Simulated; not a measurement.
The calculation used DFT PBE, scalar-relativistic, plane waves, PAW. Cutoff 420 eV, Γ-centred meshes of about 0.25 Å⁻¹ or finer for metals and 0.3 Å⁻¹ for insulators (2π included), Gaussian smearing. No spin polarisation.

This relaxed Sn₃Te₂O cell comes from a structure search over trial cells.

```
Sn Te O
1.0
     4.41648    0.00000    0.00000
     0.00000    4.41648    0.00000
     0.00000    0.00000   19.90084
Sn Te O
6 4 2
Direct
  0.50000 0.00000 0.40680
  0.00000 0.50000 0.59320
  0.00000 0.50000 0.26906
  0.00000 0.50000 0.95379
  0.50000 0.00000 0.04621
  0.50000 0.00000 0.73094
  0.00000 0.50000 0.41923
  0.50000 0.00000 0.58077
  0.50000 0.00000 0.25455
  0.00000 0.50000 0.74545
  0.50000 0.50000 0.00000
  0.00000 0.00000 0.00000
```

Wave vectors count in units of this cell's reciprocal vectors.

Q: Is it a true minimum?

A: No. The phonons on a 2×2×1 q mesh of the computed 12-atom cell go imaginary, to 142i cm⁻¹ at q = (0.00, 0.00, 0.00). With atoms moved at random and symmetry off, it falls by 39 meV/atom into Aem2 (No. 39). Conventional cell: a = 17.606 Å, b = 6.256 Å, c = 6.312 Å. Sn on its first site has 6 Te at 3.09–3.34 Å; Sn on its second site has 5 Te at 3.08–3.22 Å and 1 Sn at 3.31 Å; Te on its first site has 6 Sn at 3.08–3.34 Å; O has 2 Sn at 2.15 Å; 2 more sites not described.

```
Sn Te O
1.0
    17.60590    0.00000    0.00000
     0.00000    3.12818    3.15616
     0.00000   -3.12818    3.15616
Sn Te O
6 4 2
Direct
  0.10091 0.86685 0.36685
  0.89909 0.36685 0.86685
  0.26371 0.36530 0.86530
  0.55309 0.74483 0.24483
  0.44691 0.24483 0.74483
  0.73628 0.86530 0.36530
  0.08879 0.35521 0.85521
  0.91121 0.85521 0.35521
  0.27864 0.85654 0.35654
  0.72136 0.35654 0.85654
  0.50000 0.81279 0.81279
  0.50000 0.31279 0.31279
```

Weakly bound directions are ill-defined at this level, which has no dispersion term. Spin–orbit coupling, which can matter for Te, is left out.

Wall time of the runs, where recorded: PBE cell relaxation (2 runs, 12 atoms), 4 to 5.8 min each on one thread; PBE phonon run, 26 min on 3 threads. They ran on Intel Xeon 6975P-C (Granite Rapids). Launch command of the longest: `dft run input.yaml --threads 3 --pin off --max-ram 7680MiB --backend cpu --events-out ev --progress --plain --runs-dir out`. Each time covers all that its run computed. The hosts were shared with other jobs. The program was a development build.
